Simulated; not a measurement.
An input:

```yaml
crystal:
  lattice:
    - [2.8926202137, 0.0, 0.0]
    - [-1.4463101069, 2.5050825886, 0.0]
    - [0.0, 0.0, 4.6533925507]
  atoms:
    - { symbol: Al, position: [0.3333333333, 0.6666666667, 0.25] }
    - { symbol: Al, position: [0.6666666667, 0.3333333333, 0.75] }
hamiltonian:
  xc: revpbe
  pseudopotentials:
    kind: paw
    paw:
      Al: "pseudopotentials/Al.paw"
basis:
  ecutwfc: 420
  fft_grid_basis: typed
kpoints:
  mp_grid: { grid: [20, 20, 11], shift: [0, 0, 0] }
magnetization:
  spin_polarized: false
scf:
  occupations: { method: fermi_dirac, width: 0.1 }
```

and its output:

```
Engine: dft, aarch64-unknown-linux-gnu
Pseudopotentials: kind: paw
Pseudopotential: Al, paw, valence charge 3, recommended cutoff 420 eV (normal) 
Functional definition: revPBE
  parameter kappa = 1.245
  parameter beta = 0.06672455060314922
  exchange = pbe_x(kappa = kappa, mu = beta*pi^2/3)
  correlation = pbe_c(beta = beta)
Crystal: 2 atoms, lattice volume = 33.720 Å³
Basis set: ecut = 420 eV, 663 PW (Γ)
Bands: 7, of which v1, the nominal top of the filled ones, is band 3 counted from 1 (2 counted from 0)
Symmetry: 24 space group operations
Space group: P63/mmc (ITA 194), of the structure as read, at distance tolerance 3.2e-5 Å
k-points: 264 of 4400
Non-local potential: Al, projectors of the file, l = 0: 2, l = 1: 2, l = 2: 1
PAW form: soft (Blöchl's): semilocal exchange-correlation on the pseudo side does not see the compensation charge
PAW frozen core: Al, regenerated for the run's functional, and the local potential with it (the file was generated under x = pbe(κ = 0.804, μ = 0.2195149727645171), c = pbe(β = 0.06672455060314922))
PAW one-centre angular grid: Al, 110 points (default); XC on 64 Gauss nodes
Initial density: superposition of atomic densities (neutral atoms: chi_scale 0, normalization atom), corrected by the library's trained network
Initial wavefunctions: pseudopotential atomic-orbital guess
Functional: x = revpbe(κ = 1.245, μ = 0.2195149727645171), c = pbe(β = 0.06672455060314922)
SCF iter   1: F=—  HF=-1079.189226 eV  |F-HF|=—  |Δ(HF+E_count)|=         —  Δρ=2.34e-3  dr2=2.05e-3  ethr=1.77e-3  ⟨swp⟩=5.2  Hψ=14984  notcnv=0
SCF iter   2: F=—  HF=-1079.188948 eV  |F-HF|=—  |Δ(HF+E_count)|=   2.78e-4  Δρ=1.47e-3  dr2=8.21e-4  ethr=3.42e-5  ⟨swp⟩=1.0  Hψ=3962  notcnv=0
SCF iter   3: F=—  HF=-1079.188722 eV  |F-HF|=—  |Δ(HF+E_count)|=   2.25e-4  Δρ=3.60e-5  dr2=2.41e-7  ethr=1.37e-5  ⟨swp⟩=1.2  Hψ=1993  notcnv=0
SCF iter   4: F=—  HF=-1079.188722 eV  |F-HF|=—  |Δ(HF+E_count)|=   1.08e-7  Δρ=8.03e-6  dr2=2.25e-8  ethr=4.02e-9  ⟨swp⟩=2.0  Hψ=2689  notcnv=0
iter 5 did not close the SCF: its close was put off for the readings that it lacked (scf_convergence_deferred on its scf_iter line)
SCF iter   5: F=-1079.188722 eV  HF=-1079.188722 eV  |F-HF|=5.59e-11  |Δ(HF+E_count)|=   7.70e-9  Δρ=1.79e-6  dr2=8.94e-10  ethr=3.75e-10  ⟨swp⟩=1.5  Hψ=2119  notcnv=0
SCF iter   6: F=-1079.188722 eV  HF=-1079.188722 eV  |F-HF|=1.82e-12  |Δ(HF+E_count)|=  1.86e-11  Δρ=9.64e-8  dr2=1.31e-12  ethr=1.49e-11  ⟨swp⟩=1.0  Hψ=5093  notcnv=0
SCF 1 converged in 6 iterations: F = -1079.188722 eV  dr2 = 1.31e-12
SCF converged after 6 iterations
Free energy (F): -1079.188722 eV
Harris-Foulkes:  -1079.188722 eV  (|F-HF|=1.82e-12)
Internal energy: -1079.159449 eV  (E = F + TS)
E sigma→0 (E₀):  -1079.174086 eV
Entropy (-TS):   -0.029273 eV (-14.637 meV/atom)
Fermi energy:    7.795339 eV
--- Per-component energies (eV) ---
  E_band       = 20.678842
  E_kinetic    = 44.851610
  E_local      = 19.544700  (includes V_loc(G=0)·N_el)
  E_nonlocal   = 20.118437
  E_hartree    = 0.194529
  E_xc         = -79.343157
  E_vxc        = -57.375127  (∫ρ·V_xc dr)
  E_paw        = -938.531663  (= ΣΔE_a)
  E_vpaw       = -6.849834  (= ΣTr[D̂ρ^β])
  E_aug_tail   = -0.000003  (compensation charges beyond the density's cutoff)
  E_ewald      = -145.965180
  E_core_change = -0.028722  (= ΣΔE_core)
  E_smearing   = -0.029273  (= −TS)
  E_closure    = 0.000000  (closes the sum)
  Σ components = -1079.188722   (vs F -1079.188722, Δ=0.00e0)
```

Timing: the run behind this (2 atoms in its input) took 3.2 s on 2 threads of Arm Neoverse N1. The host was shared with other jobs. The program was a development build.
